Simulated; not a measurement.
# SnSeS: rattling a relaxed structure

The cell was found from a proposed guess, not taken from experiment.

Theory: DFT PBE, scalar-relativistic, plane waves, PAW. Cutoff 420 eV; k points 4×8×4 on the computed 6-atom cell (Γ-centred); Gaussian smearing, width 0.02 eV; no spin polarisation.

The cell below (6 atoms, space group P2/m (No. 10)) is relaxed within its symmetry.

```
Sn Se S
1.0
     6.95596    0.00000   -0.02690
     0.00000    3.79057    0.00000
    -0.02866    0.00000    6.54948
Sn Se S
2 2 2
Direct
  0.00000 0.50000 0.50000
  0.00000 0.00000 0.00000
  0.23380 0.50000 0.16813
  0.76620 0.50000 0.83187
  0.20789 0.00000 0.66969
  0.79211 0.00000 0.33031
```

For the test a repeat of it with 12 atoms (edges 3.79, 6.96, 13.10 Å) was strained at random (σ = 1.5 % a component), the atoms were moved at random (σ = 0.05 Å), and all was relaxed again on a coarse 4×2×1 mesh (in the run’s order of axes) with 0.10 eV smearing, with no symmetry imposed.

No dispersion correction is applied, so the spacing and binding between layers, chains or molecules are poorly described.

**Question.** Does it come back?

**Answer.** It returns, within 1 meV/atom of the unmoved cell on that mesh and with the same symmetry when read at 0.1 Å (P1 at 0.01 Å, so small strains and shifts remain). No instability shows in this cell; modes of other wave vectors, which need another repeat, aren't tested.

Wall times, where recorded: PBE single point (12 atoms), 20 s; PBE cell relaxation (2 runs, 6 to 12 atoms), 2.7 to 6.3 min each. They ran on one thread of Intel Xeon at 2.5 GHz (Skylake/Cascade Lake). The times give a sense of scale, and aren't a controlled comparison. The hosts were shared, so the times are rough. The program was a development build.
